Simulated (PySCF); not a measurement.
Molecule: FSiH3, in a box.

```
F Si H
1.0
    12.00000    0.00000    0.00000
     0.00000   12.00000    0.00000
     0.00000    0.00000   12.00000
F Si H
1 1 3
Direct
  0.41129 0.51634 0.59874
  0.52111 0.50116 0.52468
  0.48685 0.48672 0.40693
  0.58155 0.40128 0.56487
  0.59088 0.60222 0.53752
```

Base run:

* Program: PySCF 2.14.0
* Functional: MN15-L
* Potentials or basis: cc-pvdz (all-electron)
* k mesh: 1 × 1 × 1
* Occupations: fixed
* Spin: no spin polarisation

Its results: gap between the frontier levels 8.57 eV.

After a change of settings the same cell gave: gap between the frontier levels 9.63 eV. Which change was it?
A. functional from MN15-L to r2SCANh; dispersion from none to D4
B. functional from MN15-L to BLYP; dispersion from none to D3(BJ)
C. functional from MN15-L to B3PW91; dispersion from none to D3

C.

Caveats: this is a molecule in a periodic box at the Γ point, so its band gap is the HOMO-LUMO gap; the basis of atomic orbitals isn't converged, which shifts pressures, moduli and gaps.

Runs at the PBE level aren't shown here.

Time and hardware: 4 timed runs behind this (inputs of 5 atoms) needed 5.9 to 11 s of wall time each, on 2 threads of Arm Neoverse V2. The hosts were shared with other jobs, which can slow a run.
